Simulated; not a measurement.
Method: DFT PBE, scalar-relativistic, plane waves, PAW. Plane waves to 420 eV, a 12×12×2 mesh through Γ for the 8-atom cell and 0.10 eV Gaussian smearing; no spin polarisation.

Formation energies are uncorrected and refer to the elements' standard structures at the same level.

Task: Suggest a trial structure for a hexagonal metal with formula Hf7S, with a formation energy near −0.36 eV/atom and a density near 12.38 g/cm³, in a cell of 8 atoms.

Result: Hf7S, space group P-6m2 (No. 187). Around Hf on a site of symmetry 3m lie 3 S at 2.62 Å, 9 Hf at 3.10–3.27 Å and 1 Hf at 3.62 Å; Hf on a second site of symmetry 3m has 12 Hf at 3.10–3.27 Å; Hf on a third site of symmetry 3m has 12 Hf at 3.13–3.27 Å; S is surrounded by 6 Hf at 2.62 Å and 6 S at 3.27 Å; 1 more site not described.

```cif
data_structure
_symmetry_space_group_name_H-M 'P-6m2'
_symmetry_Int_Tables_number 187
_cell_length_a 3.2666
_cell_length_b 3.2666
_cell_length_c 18.6065
_cell_angle_alpha 90.000
_cell_angle_beta 90.000
_cell_angle_gamma 120.000
_cell_volume 171.95
loop_
_atom_site_label
_atom_site_type_symbol
_atom_site_symmetry_multiplicity
_atom_site_Wyckoff_symbol
_atom_site_fract_x
_atom_site_fract_y
_atom_site_fract_z
_atom_site_occupancy
Hf1 Hf 2 h 0.33333 0.66667 0.09739 1
Hf2 Hf 2 i 0.66667 0.33333 0.77007 1
Hf3 Hf 2 h 0.33333 0.66667 0.36595 1
Hf4 Hf 1 f 0.66667 0.33333 0.50000 1
S1 S 1 a 0.00000 0.00000 0.00000 1
```

| Quantity | Value |
| --- | --- |
| Volume per atom | 21.49 Å³ |
| Density | 12.38 g/cm³ |
| Formation energy | −0.36 eV/atom |
| Gap on the 12×12×2 mesh of the 8-atom cell | 0 eV (a metal) |

The cell was found from a proposed guess, not taken from experiment. Other answers may fit too; this one was computed.

Spin–orbit coupling, which can matter for Hf, is left out. The reference form of S is held partly by dispersion forces, which this level lacks. A later test with randomly moved atoms came back to the same energy, though modes that don't fit the test's cell weren't probed.

Time and hardware: of two of the runs behind this (PBE cell relaxation; inputs of 8 atoms), the shorter took 45 s of wall time and the longer 3.4 min, on one thread of Intel Xeon 6975P-C (Granite Rapids). Launch command: `dft run input.yaml --threads 1 --pin off --max-ram 2560MiB --backend cpu --events-out ev --progress --plain --runs-dir out`. The hosts were shared with other jobs. The program was a development build.
